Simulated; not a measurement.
## 5 guesses for TbBr3 and where they end

Theory: DFT PBE, scalar-relativistic, plane waves, PAW, and for the lanthanide a 4f-in-core norm-conserving potential. All cells share a 690 eV cutoff and Γ-centred k meshes spaced at most about 0.3 Å⁻¹ (about 0.25 or finer for metals, 2π included). No spin polarisation in the final relaxations.

Each guess was relaxed in cell and atoms at zero pressure, within the symmetry of its start. These are static total energies at zero pressure. Coordination counts Br atoms around Tb (those within 1.25 times the shortest such distance or 1.15 times the sum of covalent radii; a plus sign parts nearer from farther groups).

```tsv
guess	made from	start group	V start (Å³/atom)	end group	V end (Å³/atom)	coordination at the end	gap on mesh (eV)	E over the lowest end (meV/atom)
1	CdAu3 type	P4/mmm	26.7	Pm-3m	26.2	Tb 12	0.41	210
2	LaMg3 type	Fm-3m	41.4	?	?	?	?	?
3	Tb3Pr type	I4/mmm	39.5	I4/mmm	25.3	Tb 12	1.36	0
4	random cell	Im-3m	38.8	Im-3m	31.3	Tb 6	0.26	411
5	Fe3Cu type	Cmmm	32.5	P4/mmm	25.7	Tb 8+2	0	67
```

Guess 2 as it starts:

```cif
data_structure
_symmetry_space_group_name_H-M 'Fm-3m'
_symmetry_Int_Tables_number 225
_cell_length_a 8.7163
_cell_length_b 8.7163
_cell_length_c 8.7163
_cell_angle_alpha 90.000
_cell_angle_beta 90.000
_cell_angle_gamma 90.000
_cell_volume 662.21
loop_
_atom_site_label
_atom_site_type_symbol
_atom_site_symmetry_multiplicity
_atom_site_Wyckoff_symbol
_atom_site_fract_x
_atom_site_fract_y
_atom_site_fract_z
_atom_site_occupancy
Tb1 Tb 4 a 0.00000 0.00000 0.00000 1
Br1 Br 4 b 0.50000 0.00000 0.00000 1
Br2 Br 8 c 0.25000 0.75000 0.75000 1
```

Question: Predict the end of this guess and its energy over the lowest end.

Answer: It ends in the BiF3 (D0_3) type, space group Fm-3m (No. 225), with a = 7.399 Å, 25.3 Å³/atom and a gap of 1.64 eV. It lies 11 meV/atom over the lowest end, above guess 3 and below guess 5. Counting Br atoms around Tb, this end has Tb 8+6 and the lowest (guess 3) has Tb 12.

```cif
data_structure
_symmetry_space_group_name_H-M 'P 1'
_symmetry_Int_Tables_number 1
_cell_length_a 5.2320
_cell_length_b 5.2320
_cell_length_c 5.2320
_cell_angle_alpha 60.000
_cell_angle_beta 60.000
_cell_angle_gamma 60.000
_cell_volume 101.27
loop_
_atom_site_label
_atom_site_type_symbol
_atom_site_fract_x
_atom_site_fract_y
_atom_site_fract_z
_atom_site_occupancy
Tb1 Tb 0.00000 0.00000 0.00000 1
Br1 Br 0.50000 0.50000 0.50000 1
Br2 Br 0.25000 0.25000 0.25000 1
Br3 Br 0.75000 0.75000 0.75000 1
```

Energies over the elements count from the elements' standard structures at the same level, with no fitted energy shifts. The references include crystalline Br.

Question: Is the lowest end bound against the elements?

Answer: Yes: its formation energy is −1.266 eV/atom. It lies below the elements, which doesn't yet make it stable against other compounds or structures.

The k mesh leaves some 4 meV/atom of noise in the energy of each metallic cell. Kohn–Sham gaps at this level usually fall short of measured ones. The reference form of Br is held partly by dispersion forces, which this level lacks. Cells relaxed within their symmetry can be saddle points. A lower structure may well exist outside this small set. Some structure types and database cells were kept out of the candidates from the start, so a known form may be missing.

The lanthanide is trivalent by construction, without f bands, f moments or other valences. The reference runs of the other elements, and any phases without the lanthanide, used 420 eV, which shifts energies against them by under 10 meV/atom. The lanthanide's reference is the lowest of its hcp, dhcp and fcc cells.

Cost: 5 of the runs behind this (PBE cell relaxation; inputs of 4 atoms) took 31 s to 3.1 min of wall time each (median 2.1 min), on one thread of Arm Neoverse N1. Launch command: `dft run input.yaml --threads 1 --pin off --max-ram 2560MiB --backend cpu --events-out ev --progress --plain --runs-dir out`. The hosts were shared, and the program was a development build.
